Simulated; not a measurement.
Method: DFT PBE, scalar-relativistic, plane waves, PAW. All cells share a 420 eV cutoff and Γ-centred k meshes spaced about 0.3 Å⁻¹ or finer (0.25 for metals, 2π included). No spin polarisation.

These are static total energies at zero pressure.

Two relaxed structures of Hf2Bi3O2:

A.

```xyz
7
Lattice="3.4248 -5.0301 0.0000 3.4248 5.0301 0.0000 0.0000 0.0000 6.0643" Properties=species:S:1:pos:R:3 pbc="T T T"
Hf    1.7124    2.5151    0.0000
Hf    1.7124   -2.5151    0.0000
Bi    1.7124    2.5151    3.0321
Bi    1.7124   -2.5151    3.0321
Bi    3.4248    0.0000    0.0000
O     3.4248   -3.4921    0.0000
O     3.4248    3.4921    0.0000
```

B.

```xyz
7
Lattice="1.5416 -15.8816 0.0000 1.5416 15.8816 0.0000 0.0000 0.0000 3.0993" Properties=species:S:1:pos:R:3 pbc="T T T"
Hf    1.5416   -9.9118    0.0000
Hf    1.5416    9.9118    0.0000
Bi    1.5416    3.4297    1.5497
Bi    1.5416   -3.4297    1.5497
Bi    0.0000    0.0000    0.0000
O     1.5416    6.5877    1.5497
O     1.5416   -6.5877    1.5497
```

Problem. Which is lower in energy, and by how much?

Solution. B is lower, by 55 meV/atom. A has space group Cmmm (No. 65), 29.8 Å³/atom and no gap on its mesh; B has space group Cmmm (No. 65), 21.7 Å³/atom and no gap. Counting Bi or Hf atoms around O (for each partner element, those within 1.25 times its shortest distance or 1.15 times the sum of covalent radii, where it is the nearest in units of that sum or under 1.3), A has O 2 and B has O 4. The denser one is the lower, and pressure would at first widen the difference. Both come from trial cells of a structure search.

These runs have no spin–orbit coupling, which can matter for Bi and Hf. In Cmmm at 29.8 Å³/atom, Cmmm at 21.7 Å³/atom an odd number of electrons in the primitive cell allows no gap without spin; a larger cell or a magnetic state could open one. Cells relaxed within their symmetry can be saddle points.

Run times: of two of the runs behind this (PBE cell relaxation; inputs of 7 atoms), the shorter needed 3.3 min of wall time and the longer 24 min, on one thread of Arm Neoverse V1. Launch command: `dft run input.yaml --threads 1 --pin off --max-ram 2560MiB --backend cpu --events-out ev --progress --plain --runs-dir out`. The hosts were shared, so the times are rough. The program was a development build.
